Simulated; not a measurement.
## GdSe (wurtzite structure)

Level of theory: DFT, PBE, scalar-relativistic, collinear spin; plane waves to 420 eV with PAW datasets, 10×10×6 k-mesh, Gaussian smearing of 0.05 eV. The datasets are the program's generated set soft_2.

```
Gd Se
1.0
     4.33149    0.00000    0.00000
    -2.16574    3.75118    0.00000
     0.00000    0.00000    8.35150
Gd Se
2 2
Direct
  0.66667 0.33333 0.98181
  0.33333 0.66667 0.48181
  0.66667 0.33333 0.64339
  0.33333 0.66667 0.14339
```

This is a trial structure; measured cells of the compound in the Crystallography Open Database are in space group Fm-3m (rock salt).

Magnetic state: ferromagnetic, site spin moments Gd 7.01 μB.

The cell is relaxed to zero pressure at this level.

Path: Γ–M–K–Γ–A–L–H–A | L–M | H–K, with Γ = (0.000, 0.000, 0.000), M = (0.500, 0.000, 0.000), K = (0.333, 0.333, 0.000), A = (0.000, 0.000, 0.500), L = (0.500, 0.000, 0.500), H = (0.333, 0.333, 0.500) in reciprocal vectors of the calculation's cell.

Is it a metal or an insulator, and if it has a gap, where are the band edges on this path?

A metal: bands cross the Fermi level.

Bands as a text map, energy in eV from the Fermi level (dashes), each leg drawn with the same width, + spin up, o spin down, # both:
```
  4.86 |+#+oo+ ooo    +o o +#++#+#+     o     o ooo# oo     o  ##oooooo   +
  4.57 |++#++  oo   o#o o++#+++ o o   oooo   ooo+   oooo     o#  oo    oooo
  4.29 |++ o #o  ooo+  #  #o++++ o o oo   oooo +    +  oo ooo+ooo          
  4.00 |+ o+#o# oo##oooo#o   ++++   oo   oo   +      #   o o#oo           o
  3.71 | # oooo###ooooo+ #o #   ++oo   +#+ oo#  ++++o ++  o#oooo###+++ oooo
  3.43 |oo#o #ooo  +##+o+  #ooooo#+#  +#+++##o##oooo++#++ ##o###oooooo##+++
  3.14 | o++ o#######  ##o+ o  o    ##o   #+++oooooo   o##+++ #####ooooo   
  2.86 | ooo#+#  ++++#o+#+oo#   oo##    +#+         o+     +++          ooo
  2.57 |##o#+####++++++++#+oo#ooo#++    o  +++      +o#   +++++####  ++++++
  2.29 |++++o +++o#++  +  o++++++ oo####   +++++++++   ###++###++++++ ++   
  2.00 |   oo#####+#+  +##o     +### ooooo#ooo##++++#oooo oooo#####++++++  
  1.71 |###++ ++  o o#+o# ######oo o oo  +      oooo +  o       +++ooo   ++
  1.43 |oo##++  ++ ooooo +++ooo +++oo  o+             +o o   +++      ooooo
  1.14 |  oo+    o#ooooo++oo      o+++++#o++#oooooooooo++++##o     oooooooo
  0.86 |+#+##+###  ##   o##+#++###+   +  +oo ++++  +++++  o########        
  0.57 |#+  ooooo##  + ++ + +##++ ++ +           ++     +     ooooo+++++   
  0.29 |o###ooooooo#####ooo##ooooooo#o##ooooooooooooooo#o#oooooooooooooo###
  0.00 |oo###oooooooo##ooo##oooooo##oooo#oooooooooooo##ooooooooooooo#######
 -0.29 |oo#+ +++++++++ ++++ ooooo#o      ++++++++++++     ++++++++++++++   
 -0.57 | +  +++++       ++  +  ++                               +++        
 -0.86 |+                    ++                                            
 -1.14 |                                                                   
 -1.43 |                                                                   
 -1.71 |                                                                   
 -2.00 |                                                                   
 -2.29 |                                                                   
 -2.57 |                                                                   
 -2.86 |                                                                   
        Γ      M      K      Γ      A      L      H      AL       MH      K
```

Without a U the 4f levels of Gd lie too near the Fermi level, so their share of the states there, and what hangs on it, is overstated. Spin–orbit coupling, which matters for such heavy elements, is left out. The run wasn't fully tested for a lower electronic state. Site moments are of spin, integrated over atomic spheres. The moments were started parallel, and the real magnetic order may be another.

The run behind this (4 atoms in its input, 2 SCF iterations) took 3.8 min on 2 threads of Arm Neoverse V2, with a peak memory of 1.5 GiB. Command: `dft run input.yaml --threads 2 --pin off --max-ram 2662MiB --backend cpu --events-out ev --progress --plain --runs-dir out`. The host was shared with other jobs. The program was a development build.
